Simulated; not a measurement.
## Charge transition levels of Cu started on a Si site in chalcopyrite CdSiP2

Supercell of 64 atoms (a = 11.289 Å, b = 11.289 Å, c = 10.501 Å, α = 90.00°, β = 90.00°, γ = 90.00°), the single k point (¼, ¼, ¼) without its symmetry partners, the program with PAW and plane waves, without spin–orbit coupling. Each charge state was relaxed with PBEsol; other functionals are single points on PBEsol atoms; where several starts ran, each row takes the lowest. The valence top and gap of the host come from its small cell on a dense mesh, with the band extrema sought between the mesh points, lined up by the mean potential. Energies hold the monopole and alignment terms (assumed dielectric constant 10) and put the Fermi level at the host's valence top.

PBEsol (host gap 1.24 eV):

| charge | energy less that of q = +1 (eV) | moment (μB) | nearest atoms to the placed atom or the middle of the vacant sites (Å) |
| --- | --- | --- | --- |
| +1* | 0.000 | 0.0 | P 2.19, P 2.21, P 2.25, P 2.29 |
| 0* | -0.060 | 1.0 | P 2.20, P 2.22, P 2.26, P 2.29 |
| −1* | 0.268 | 2.0 | P 2.21, P 2.23, P 2.25, P 2.27 |
| −2 | 1.022 | 1.0 | P 2.22, P 2.22, P 2.25, P 2.27 |

**Question.** Where do the PBEsol transition levels lie? A level (q/q′) is [E(q′) − E(q)]/(q − q′).

**Answer.** Among the charges computed, from the valence top: (+1/0) at -0.06 eV (with a starred state), below the gap; (0/−1) at 0.33 eV (with a starred state); (−1/−2) at 0.75 eV (with a starred state).

r²SCAN (host gap 1.59 eV):

```tsv
charge	energy less that of q = +1 (eV)	moment (μB)	nearest atoms to the placed atom or the middle of the vacant sites (Å)
+1	0.000	0.0	P 2.19, P 2.21, P 2.25, P 2.29
0	-0.058	1.0	P 2.20, P 2.22, P 2.26, P 2.29
−1	0.258	2.0	P 2.21, P 2.23, P 2.25, P 2.27
−2	1.145	1.0	P 2.22, P 2.22, P 2.25, P 2.27
```

**Question.** Where do the r²SCAN transition levels lie? A level (q/q′) is [E(q′) − E(q)]/(q − q′).

**Answer.** Among the charges computed, from the valence top: (+1/0) at -0.06 eV, below the gap; (0/−1) at 0.32 eV; (−1/−2) at 0.89 eV.

* the charge sits partly or wholly in a band of the host, so this cell can't place a level with this state, and a match or miss with it says little.

A level within a few tenths of an eV of an edge may be shallow, or near the edge only because that functional's gap is too small. A cell of this size at one k point can't place a shallow carrier.

By PBEsol the host's top filled band at this k point lies 0.20 eV below the valence top and its lowest empty band 0.43 eV above the conduction edge. A charge in those bands shifts the levels by as much, and the point-charge term doesn't apply to it.

A level outside the gap means that one of its two charge states isn't stable for a Fermi level in the gap, in this cell.

Copper on the silicon site acts as an acceptor with more than one level in the gap. In r²SCAN the first, (0/−1), lies low in the gap at 0.32 eV, and the second, (−1/−2), lies near the middle at 0.89 eV. Electron counting explains this: Cu brings one s electron outside its filled d shell where Si supplies four valence electrons, so the neutral centre lacks three electrons in its bonds to P. The holes probably occupy t2-derived antibonding states of mixed Cu d and P p character, split by the tetragonal host.

The moments fit this picture. At −1 two holes remain with parallel spins, while the next electron has to pair, which lowers the moment to 1.0 μB. Lost exchange and added Coulomb repulsion both help to push the second level up. Hole counting makes −3 the closed-shell end of the series, but without that state the calculation doesn't show whether a third acceptor level also falls in the gap.

Cost: 20 of the runs behind this needed 1.5 to 91 s of wall time each (median 6.8 s), on 2 to 8 threads of AMD EPYC 7R13 or Arm Neoverse V2 (where recorded), plus one NVIDIA GB200 or GB300 or H100 GPU for 15 of the runs. Of these: PBEsol single point (6 runs), 1.5 to 41 s each on 2 to 8 threads, plus one NVIDIA GB300 GPU for 4 of the runs; PBEsol relaxation (3 runs, 64 atoms), 6.6 to 15 s each on one NVIDIA GB200 or H100 GPU, with 4 to 8 threads; r2SCAN single point (10 runs), 1.9 to 91 s each on 2 to 8 threads, plus one NVIDIA GB200 or GB300 or H100 GPU for 7 of the runs. This isn't a like-for-like benchmark. Some machines were shared with other jobs. The program was a development build.
